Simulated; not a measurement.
Computed with DFT PBE, scalar-relativistic, plane waves, PAW. Settings of the last relaxation (8-atom cell): 420 eV, 8×4×4 k points, Gaussian smearing of 0.02 eV, no spin polarisation.

Energies over the elements count from the elements' standard structures at the same level, with no fitted energy shifts.

Question: Suggest a trial structure for an orthorhombic semiconductor with formula ZnCd₃S₄, with a gap near 1.1 eV, a formation energy near −0.68 eV/atom and a density near 4.50 g/cm³, in a cell of 8 atoms. Its symmetry should be Amm2 (No. 38).

Answer: ZnCd₃S₄, space group Amm2 (No. 38). Zn has 4 S at 2.39–2.43 Å; Cd on a site of symmetry mm2 is surrounded by 4 S at 2.52–2.55 Å; around Cd on a site of symmetry m lie 4 S at 2.53–2.58 Å; S on a site of symmetry mm2 is surrounded by 2 Zn at 2.43 Å and 2 Cd at 2.58 Å; 2 more sites not described.

```
Zn Cd S
1.0
     4.09631    0.00000    0.00000
     0.00000    4.10908    5.81543
     0.00000   -4.10908    5.81543
Zn Cd S
1 3 4
Direct
  0.00000 0.50010 0.50010
  0.00000 0.00154 0.00154
  0.50000 0.49756 0.00247
  0.50000 0.00247 0.49756
  0.50000 0.38690 0.38690
  0.00000 0.85562 0.38109
  0.00000 0.38109 0.85562
  0.50000 0.87472 0.87472
```

- Volume per atom: 24.47 Å³
- Density: 4.50 g/cm³
- Energy over the elements: −0.681 eV/atom
- Gap on the 8×4×4 mesh of the 8-atom cell: 1.13 eV

The cell was found from a structure generator's guess, not taken from experiment. The answer needn't be unique; the calculation gave this one.

Kohn–Sham gaps at this level usually fall short of measured ones. The reference form of S is held partly by dispersion forces, which this level lacks. A structure relaxed within its symmetry needn't be a true minimum. Another cell of ZnCd3S4 relaxed alike, in I-42m, lies 12 meV/atom lower, so this cell isn't the stable form at this level.

Wall times with 8 atoms in the input, where recorded: PBE single point, 11 s; PBE cell relaxation (3 runs), 76 s to 2 min each. They ran on one thread of Intel Xeon Platinum 8488C (Sapphire Rapids). Launch command: `dft run input.yaml --threads 1 --pin off --max-ram 2560MiB --backend cpu --events-out ev --progress --plain --runs-dir out`. The times give a sense of scale, and aren't a controlled comparison. The hosts were shared with other jobs. The program was a development build.
